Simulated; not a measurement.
Theory: DFT PBE, scalar-relativistic, plane waves, PAW. Settings: cutoff 420 eV, Γ-centred meshes spaced at most about 0.3 Å⁻¹, and about 0.25 Å⁻¹ or finer for metals (2π included), Gaussian smearing. No spin polarisation.

Temperature and zero-point effects are left out.

Compare these two cells of TaBr3F2, each relaxed at this level.

1.

```
CELL_PARAMETERS angstrom
3.71486 0.00000 0.00000
-1.85743 3.21716 0.00000
0.00000 0.00000 10.09304
ATOMIC_POSITIONS crystal
Ta 0.00000 0.00000 0.00000
Br 0.00000 0.00000 0.50000
Br 0.66667 0.33333 0.22578
Br 0.33333 0.66667 0.77422
F 0.33333 0.66667 0.04628
F 0.66667 0.33333 0.95372
```

2.

```
CELL_PARAMETERS angstrom
3.53764 0.00000 0.00000
0.00000 3.53764 0.00000
0.00000 0.00000 11.36054
ATOMIC_POSITIONS crystal
Ta 0.50000 0.50000 0.17163
Br 0.00000 0.00000 0.65429
Br 0.00000 0.00000 0.28893
Br 0.50000 0.50000 0.95796
F 0.00000 0.00000 0.07652
F 0.50000 0.50000 0.35067
```

**Question.** Which would you expect to be lower, and how large is the difference?

**Answer.** Cell 1 is lower, by 173 meV/atom. Cell 1 has space group P-3m1 (No. 164), 20.1 Å³/atom and no gap on its mesh; cell 2 has space group P4mm (No. 99), 23.7 Å³/atom and no gap. Counting Br or F atoms around Ta (for each partner element, those within 1.25 times its shortest distance or 1.15 times the sum of covalent radii, where it is the nearest in units of that sum or under 1.3), cell 1 has Ta 12 and cell 2 has Ta 6. In cell 1, Ta has 6 F at 2.20 Å and 6 Br at 3.13 Å; Br on a site of symmetry -3m has 6 Br at 3.50 Å and 6 Br at 3.71 Å (long against the sum of covalent radii); around F lie 3 Ta at 2.20 Å, 3 F at 2.34 Å and 4 Br at 2.75–2.81 Å; 1 more site not described. In cell 2, Ta has 1 F at 2.03 Å, 1 Br at 2.43 Å, 4 F at 2.72 Å and 4 Br at 2.83 Å; Br on its first site has 4 Br at 3.54 Å (long against the sum of covalent radii); F on its first site is surrounded by 1 Br at 2.41 Å, 4 Ta at 2.72 Å and 4 Br at 2.84 Å; 3 more sites not described. Both come from invented guesses. The lowest form computed isn't among them: it has space group R-3m (No. 166), 26.2 Å³/atom and lies 296 meV/atom below the best shown.

Weakly bound directions are ill-defined at this level, which has no dispersion term (P-3m1, P4mm), and this can change margins and order among such cells. These runs have no spin–orbit coupling, which can matter for Ta. The zero gap of P-3m1, P4mm may come from the functional, which often closes small gaps. Cells relaxed within their symmetry can be saddle points. Some structure types and database cells were kept out of the candidates from the start, so a known form may be missing.
